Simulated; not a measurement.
**How settings move the G0W0 gap of Li3P (BiF3 type)**

Li3P (BiF3 type), relaxed with r2SCAN; one-shot G0W0 without spin-orbit coupling. All values are calculated for a non-magnetic cell, which may be hypothetical.

```yaml
crystal:
  lattice:
    - [0.00000, 2.96558, 2.96558]
    - [2.96558, 0.00000, 2.96558]
    - [2.96558, 2.96558, 0.00000]
  atoms:
    - { symbol: Li, position: [0.25000, 0.25000, 0.25000] }
    - { symbol: Li, position: [0.75000, 0.75000, 0.75000] }
    - { symbol: Li, position: [0.50000, 0.50000, 0.50000] }
    - { symbol: P, position: [0.00000, 0.00000, 0.00000] }
```

Gaps are read over the mesh points alone. G0W0 here is at a finite number of bands, screening cutoff and k mesh, not at the basis limit.
```tsv
start	potentials	frequency model	mesh	empty bands	screening cutoff (eV)	Kohn-Sham gap (eV)	G0W0 gap (eV)	rough cost
PBE	PAW	contour deformation	4×4×4	84	80	1.50	2.19	14 core-seconds
PBE	PAW	contour deformation	4×4×4	196	140	1.50	2.31	40 core-seconds
PBE	PAW	contour deformation	4×4×4	360	210	1.50	2.36	2.6 core-minutes
HSE06	PAW	contour deformation	4×4×4	196	140	2.16	2.63	2.6 core-minutes
LDA	PAW	contour deformation	4×4×4	196	140	1.44	2.27	50 core-seconds
r2SCAN	PAW	contour deformation	4×4×4	196	140	1.93	2.54	70 core-seconds
PBE	PAW	Godby-Needs pole	4×4×4	196	140	1.50	2.27	60 core-seconds
PBE	PAW	contour deformation	6×6×6	84	80	1.51	2.22	80 core-seconds
PBE	norm-conserving	contour deformation	4×4×4	196	140	1.50	2.30	90 core-seconds
```

Over the mesh points the PBE gap of 1.50 eV becomes a quasiparticle gap of 2.36 eV (Γ to X), a change of +0.86 eV. Renormalisation factors Z lie between 0.72 and 0.77.

Raising bands and cutoff together moves the gap by +0.12 eV (80 to 140 eV), then +0.05 eV (140 to 210 eV); the last step is still large, so the basis limit isn't reached. Starting from HSE06 (2.16 eV against PBE's 1.50 eV) gives 2.63 eV, +0.32 eV from G0W0@PBE at the same screening cutoff. Starting from LDA (1.44 eV against PBE's 1.50 eV) gives 2.27 eV, -0.04 eV from G0W0@PBE at the same screening cutoff. Starting from r2SCAN (1.93 eV against PBE's 1.50 eV) gives 2.54 eV, +0.23 eV from G0W0@PBE at the same screening cutoff. The Godby-Needs plasmon pole differs from contour deformation by -0.04 eV. A 6×6×6 mesh in place of 4×4×4 changes the opening over PBE by +0.01 eV (the gap on the mesh by +0.03 eV). Norm-conserving potentials (wave cutoff 1034 eV against 420 eV) shift the quasiparticle gap by -0.01 eV and the PBE gap by 0.00 eV. r2SCAN runs take a wave cutoff of 500 eV.
